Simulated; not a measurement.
# Property card for Li₃AlH₆

Theory: DFT PBE, scalar-relativistic, plane waves, PAW.

Settings: cutoff 420 eV, Γ-centred mesh 6×6×6 on the computed 10-atom cell, Gaussian smearing of 0.02 eV; no spin polarisation.

The structure is relaxed at this level of theory with its symmetry kept, and needn't be the ground state of this composition.

```
Li Al H
1.0
     2.38920    1.37940    4.29314
    -2.38920    1.37940    4.29314
     0.00000   -2.75881    4.29314
Li Al H
3 1 6
Direct
  0.70387 0.70387 0.70387
  0.21195 0.21195 0.21195
  0.49184 0.49184 0.49184
  0.00729 0.00729 0.00729
  0.10299 0.80318 0.37640
  0.80318 0.37640 0.10299
  0.89752 0.26355 0.64686
  0.37640 0.10299 0.80318
  0.64686 0.89752 0.26355
  0.26355 0.64686 0.89752
```

```json
{
  "Space group": "R3 (No. 146)",
  "Volume per atom": "8.49 Å³",
  "Formation energy from the elements' standard states (uncorrected)": "-0.273 eV/atom",
  "Kohn–Sham band gap": "3.82 eV",
  "Orbital (Löwdin) character of the top 1 eV of the valence band": "H 1s 91 %",
  "Bader charge by site (e)": "Li (1 in the cell) 0.87, Li (1 in the cell) 0.87, Li (1 in the cell) 0.87, Al (1 in the cell) 2.29, H (3 in the cell) -0.82, H (3 in the cell) -0.81"
}
```

The cell was found from a structure generator's guess, not taken from experiment. Kohn–Sham gaps at this level usually fall short of measured ones.

Wall times with 10 atoms in the input, where recorded: PBE cell relaxation, 5.4 s; PBE single point, 32 s. They ran on 4 threads of Arm Neoverse V1. Launch command: `dft run input.yaml --threads 4 --pin off --max-ram 8192MiB --backend cpu --events-out ev --progress --plain --runs-dir out`. The times give a sense of scale, and aren't a controlled comparison. The hosts were shared, and the program was a development build.
